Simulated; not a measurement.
Theory: DFT PBE, scalar-relativistic, plane waves, PAW. All cells share a 420 eV cutoff and Γ-centred k meshes spaced about 0.3 Å⁻¹ or finer (0.25 for metals, 2π included). No spin polarisation in the final relaxations.

Temperature and zero-point effects are left out. All come from trial cells, and lower structures may exist.

Question: These unrelaxed guesses for MgCd3O2 are each relaxed within their symmetry. Order them by the energy at which they end, lowest first.
A.

```
CELL_PARAMETERS angstrom
3.20000 0.00000 0.00000
0.00000 3.20000 0.00000
0.00000 0.00000 10.00000
ATOMIC_POSITIONS crystal
Mg 0.00000 0.00000 0.00000
Cd 0.50000 0.50000 0.23000
Cd 0.50000 0.50000 0.76000
Cd 0.00000 0.00000 0.49000
O 0.50000 0.50000 0.00000
O 0.00000 0.00000 0.23000
```

B.

```
CELL_PARAMETERS angstrom
3.30000 0.00000 0.00000
-1.65000 2.85788 0.00000
0.00000 0.00000 10.80000
ATOMIC_POSITIONS crystal
Mg 0.00000 0.00000 0.00000
Cd 0.66667 0.33333 0.22500
Cd 0.33333 0.66667 0.77500
Cd 0.00000 0.00000 0.50000
O 0.33333 0.66667 0.10600
O 0.66667 0.33333 0.89400
```

Answer: B (ends in P-3m1, 0 meV/atom), A (ends in P4mm, 83 meV/atom).

With atoms moved at random, P-3m1 came back. Without a clear test, and held by symmetry: P4mm. Some candidate types were left out of the draw beforehand, so a known form may be missing.

Time and hardware: 4 of the runs behind this (PBE cell relaxation; inputs of 6 atoms) needed 59 s to 9.8 min of wall time each, on one thread of AMD EPYC (Zen 3). Launch command: `dft run input.yaml --threads 1 --pin off --max-ram 2560MiB --backend cpu --events-out ev --progress --plain --runs-dir out`. The hosts were shared with other jobs. The program was a development build.
